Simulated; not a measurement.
Method: DFT PBE, scalar-relativistic, plane waves, PAW. Settings: cutoff 420 eV, Γ-centred meshes spaced at most about 0.3 Å⁻¹, and about 0.25 Å⁻¹ or finer for metals (2π included), Gaussian smearing. Spin is collinear in cells that carry moments; the others ran without spin or lost their moments.

All energies are static (0 K, no zero-point motion).

Problem. Order these relaxed structures of ZnCd₃O by energy, lowest first, with the energy over the lowest of them.
A.
(no moments)
Space group P4mm (No. 99). a = 4.078 Å, b = 4.078 Å, c = 6.309 Å, α = 90.00°, β = 90.00°, γ = 90.00°
```
atom  site  symmetry       x       y       z
  Zn    1b       4mm  0.5000  0.5000  0.5403
  Cd    2c      2mm. 0.5000  0.0000  0.1987
  Cd    1a       4mm  0.0000  0.0000  0.6596
   O    1a       4mm  0.0000  0.0000  0.0110
```

B.
(parallel moments up to 1.1 μB)
Space group Pm-3m (No. 221). a = 5.054 Å, b = 5.054 Å, c = 5.054 Å, α = 90.00°, β = 90.00°, γ = 90.00°
| atom | site | symmetry | x | y | z |
| --- | --- | --- | --- | --- | --- |
| Zn | 1b | m-3m | 0.5000 | 0.5000 | 0.5000 |
| Cd | 3c | 4/mm.m | 0.0000 | 0.5000 | 0.5000 |
| O | 1a | m-3m | 0.0000 | 0.0000 | 0.0000 |

Solution. A (0 meV/atom), B (660 meV/atom). Forms: A P4mm; B antiperovskite type, Pm-3m. Counting Cd or Zn atoms around O (for each partner element, those within 1.25 times its shortest distance or 1.15 times the sum of covalent radii, where it is the nearest in units of that sum or under 1.3; the shortest distance is added where it is long for a bond): A has O 5; B has O 12 from 3.6 Å. Both come from invented guesses.

Another magnetic order may lie lower. Cells relaxed within their symmetry can be saddle points. Some candidate types were left out of the draw beforehand, so a known form may be missing.
